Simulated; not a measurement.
Theory: DFT PBE, scalar-relativistic, plane waves, PAW. All cells share a 420 eV cutoff and Γ-centred k meshes spaced at most about 0.3 Å⁻¹ (about 0.25 or finer for metals, 2π included). Spin is collinear in cells that carry moments; the others ran without spin or lost their moments.

Temperature and zero-point effects are left out.

Two forms of Be3ZnO were relaxed alike.

A. (no moments)

```
Be Zn O
1.0
     3.57793    0.00000    0.00000
     0.00000    3.57793    0.00000
     0.00000    0.00000    3.57793
Be Zn O
3 1 1
Cartesian
  0.0000 1.7890 1.7890
  1.7890 1.7890 0.0000
  1.7890 0.0000 1.7890
  0.0000 0.0000 0.0000
  1.7890 1.7890 1.7890
```

B. (parallel moments up to 1.0 μB)

```
Be Zn O
1.0
     4.13484    0.00000    0.00000
     0.00000    4.13484    0.00000
     0.00000    0.00000    4.13484
Be Zn O
3 1 1
Cartesian
  0.0000 2.0674 2.0674
  2.0674 0.0000 2.0674
  2.0674 2.0674 0.0000
  2.0674 2.0674 2.0674
  0.0000 0.0000 0.0000
```

Task: Which placement of the atoms is lower in energy, and by how much?

Result: A is lower, by 1.44 eV/atom. The two share one framework of sites and differ in which element sits where. A has the antiperovskite type, space group Pm-3m (No. 221), 9.2 Å³/atom and no gap on its mesh; B has the antiperovskite type, space group Pm-3m (No. 221), 14.1 Å³/atom and no gap. Counting Be or Zn atoms around O (for each partner element, those within 1.25 times its shortest distance or 1.15 times the sum of covalent radii, where it is the nearest in units of that sum or under 1.3; the shortest distance is added where it exceeds 1.18 times the sum of covalent radii), A has O 6 and B has O 12 from 2.9 Å. Their magnetic states differ too. The denser one is the lower, and pressure would at first widen the difference. In A, around Be lie 2 O at 1.79 Å, 4 Zn at 2.53 Å and 8 Be at 2.53 Å; Zn has 12 Be at 2.53 Å; O has 6 Be at 1.79 Å. In B, around Be lie 2 Zn at 2.07 Å, 4 O at 2.92 Å and 8 Be at 2.92 Å; Zn has 6 Be at 2.07 Å; around O lie 12 Be at 2.92 Å (long against covalent radii, as for large ions). Both come from invented guesses. The lowest form computed isn't among them: it has space group Cm (No. 8), 9.5 Å³/atom and lies 0.37 eV/atom below the best shown.

The magnetic state reached may not be the lowest.
